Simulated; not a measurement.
## Structure relaxation of Ti2O

All numbers below come from DFT PBE, scalar-relativistic, plane waves, PAW. Cutoff 420 eV, Γ-centred k mesh, Gaussian smearing, collinear spin, first started from parallel moments.

The start puts Ti2O on the cuprite structure type (Pn-3m, No. 224), with Ti in place of Cu, at a guessed volume.

```yaml
crystal:
  lattice:
    - [4.29851, 0.00000, 0.00000]
    - [0.00000, 4.29851, 0.00000]
    - [0.00000, 0.00000, 4.29851]
  atoms:
    - { symbol: Ti, position: [0.25000, 0.25000, 0.25000] }
    - { symbol: Ti, position: [0.25000, 0.75000, 0.75000] }
    - { symbol: Ti, position: [0.75000, 0.75000, 0.25000] }
    - { symbol: Ti, position: [0.75000, 0.25000, 0.75000] }
    - { symbol: O, position: [0.00000, 0.00000, 0.00000] }
    - { symbol: O, position: [0.50000, 0.50000, 0.50000] }
```

Cell and atoms relax at zero pressure; the relaxation can't lower the symmetry of the start. After a coarse first stage the cell is made exact in the group found at 0.06 Å.

Formation energies are uncorrected and refer to the elements' standard structures at the same level (O₂ as a molecule).

**Question.** What does it relax into?

**Answer.** It keeps Pn-3m (No. 224). The result has the cuprite structure. Conventional cell: a = 4.494 Å. Ti is coordinated by 2 O at 1.95 Å; O has 4 Ti at 1.95 Å.

```cif
data_structure
_symmetry_space_group_name_H-M 'Pn-3m:1'
_symmetry_Int_Tables_number 224
_cell_length_a 4.4940
_cell_length_b 4.4940
_cell_length_c 4.4940
_cell_angle_alpha 90.000
_cell_angle_beta 90.000
_cell_angle_gamma 90.000
_cell_volume 90.76
loop_
_atom_site_label
_atom_site_type_symbol
_atom_site_symmetry_multiplicity
_atom_site_Wyckoff_symbol
_atom_site_fract_x
_atom_site_fract_y
_atom_site_fract_z
_atom_site_occupancy
Ti1 Ti 4 b 0.25000 0.25000 0.25000 1
O1 O 2 a 0.00000 0.00000 0.00000 1
```

**Question.** What are its volume, energy, gap and moment?

**Answer.** The volume per atom is 15.13 Å³. The density is 4.09 g/cm³, the energy over the elements is -1.46 eV/atom and the gap on the 8×8×8 mesh is 0 eV (a metal). The net moment per atom is 0.39 μB and the largest site moment is 0.28 μB.

The final run used a 8×8×8 mesh on its 6-atom cell and 0.10 eV smearing. The k mesh leaves about 4 meV/atom of noise in metals. A structure relaxed within its symmetry needn't be a true minimum.

Cost: 3 runs of about 1.7 core-minutes in all, on Arm Neoverse V2 (shared hosts).